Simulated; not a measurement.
MoC under compression and expansion

```cif
data_structure
_symmetry_space_group_name_H-M 'Fm-3m'
_symmetry_Int_Tables_number 225
_cell_length_a 4.3679
_cell_length_b 4.3679
_cell_length_c 4.3679
_cell_angle_alpha 90.000
_cell_angle_beta 90.000
_cell_angle_gamma 90.000
_cell_volume 83.33
loop_
_atom_site_label
_atom_site_type_symbol
_atom_site_symmetry_multiplicity
_atom_site_Wyckoff_symbol
_atom_site_fract_x
_atom_site_fract_y
_atom_site_fract_z
_atom_site_occupancy
Mo1 Mo 4 a 0.00000 0.00000 0.00000 1
C1 C 4 b 0.50000 0.00000 0.00000 1
```

The runs use the primitive cell with vectors (0.000, 2.184, 2.184), (2.184, 0.000, 2.184), (2.184, 2.184, 0.000) Å, to which the k mesh refers.

It takes space group Fm-3m (No. 225, cubic). The conventional cell has a = 4.368 Å, b = 4.368 Å, c = 4.368 Å, α = 90.00°, β = 90.00°, γ = 90.00°. Around Mo (site symmetry m-3m) lie 6 C at 2.18 Å. C (site symmetry m-3m) is surrounded by 6 Mo at 2.18 Å.

The structure comes from a relaxation in the same program, started in the rocksalt type, and has space group Fm-3m. Whether it is a known phase or the ground state wasn't checked.

Levels of theory: DFT, PBE, all-electron LAPW, scalar-relativistic; DFT, PBE, PAW with the program's default frozen-core files, scalar-relativistic.

For LAPW: a Γ-centred 16×16×16 k mesh, Fermi–Dirac smearing of 0.08 eV, basis error target 0.25 meV/atom, no spin polarisation. PAW takes a cutoff of 420 eV at this cell. The runs share mesh, smearing and spin set-up. Plane-wave (PAW) pressures include the program's estimate of the Pulay term.

The cell above is scaled evenly, with fractional coordinates and shape held.

```
V/V(cell)  V (Å³/atom)  P, LAPW (GPa)  P, PAW (GPa)
   0.9600       10.000          14.78         14.85
   0.9800       10.208           6.96          7.03
   1.0000       10.416          -0.07          0.00
   1.0200       10.625          -6.38         -6.32
   1.0400       10.833              ?             ?
```

(1) Fill in the row V/V(cell) = 1.0400.

(2) What do Birch–Murnaghan fits to the pressures give?

Results:

(1) P, LAPW (GPa) = -12.05, P, PAW (GPa) = -11.99.

(2) LAPW: V0 = 10.41 Å³/atom, B0 = 333 GPa, B0′ = 4.4; PAW: V0 = 10.42 Å³/atom, B0 = 333 GPa, B0′ = 4.4.

Cost: 10 timed runs behind this (inputs of 2 atoms) needed 4 to 43 s of wall time each (median 26 s), on one thread (processor not recorded). The program was a development build.
